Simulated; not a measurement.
Ta started on a Si site next to a Si vacancy in α-quartz SiO2, 71 atoms, charge 0

All numbers come from an electronic-structure code (PAW, plane waves, no spin–orbit coupling) at the single k point (¼, ¼, ¼) without its symmetry partners. The atoms were relaxed with PBEsol in a fixed cell; other functionals are single points on those atoms unless said otherwise. The valence top and gap of the host come from its small cell on a dense mesh, with the band extrema sought between the mesh points, lined up by the mean potential, PBEsol gap 5.72 eV, HSE06 gap 7.67 eV.

Cell: a = 9.902 Å, b = 9.902 Å, c = 10.886 Å, α = 90.00°, β = 90.00°, γ = 120.00°.

Nearest atoms after relaxation, from the placed atom (for vacancies from the middle of the vacant sites): O at 1.78 Å, O at 1.87 Å, O at 1.87 Å, O at 1.90 Å, O at 3.13 Å, Si at 3.18 Å, O at 3.29 Å, Si at 3.33 Å.

Chemical potentials μ are those of reference phases of the elements at zero temperature by the same functional (the usual solids, diamond for C, grey Sn, and the molecules H2, N2, O2, F2, Cl2, Br2 and S8).

| functional | E(defect) − E(host) − Σ nμ + q·E_VBM (eV) | monopole (eV) | alignment (eV) | formation energy at E_F = VBM (eV) | moment (μB) | wall time, shared host |
| --- | --- | --- | --- | --- | --- | --- |
| PBEsol | 14.56 | 0.00 | 0.00 | 14.56 | 3.0 | 100 s on NVIDIA H100 (relaxation) |
| HSE06 | 15.30 | 0.00 | 0.00 | 15.30 | 3.0 | 120 s on NVIDIA H100 |

HSE06 one-electron levels near the gap (the ten most localised at most), from the host's valence top:

| level (eV) | spin | filling | atoms sharing it | element of the atom with most weight |
| --- | --- | --- | --- | --- |
| 0.29 | up | 1.00 | 2.7 | O |
| 0.51 | down | 1.00 | 2.7 | O |
| 1.00 | down | 1.00 | 2.4 | O |
| 3.29 | down | 0.00 | 1.6 | O |
| 3.81 | down | 0.00 | 1.8 | O |
| 4.84 | down | 0.00 | 2.0 | O |
| 7.21 | up | 0.00 | 2.6 | Ta |
| 7.23 | down | 0.00 | 2.6 | Ta |
| 7.63 | up | 0.00 | 2.8 | Ta |
| 7.67 | down | 0.00 | 2.8 | Ta |

PBEsol tends to spread a hole over several anions where a hybrid would trap it on one, and single points on PBEsol atoms lack that distortion.

All elements are taken at their own reference at once; growth conditions shift these energies, within the limits that competing phases set.

One k point and a cell of this size can leave errors of several tenths of an eV in such numbers.
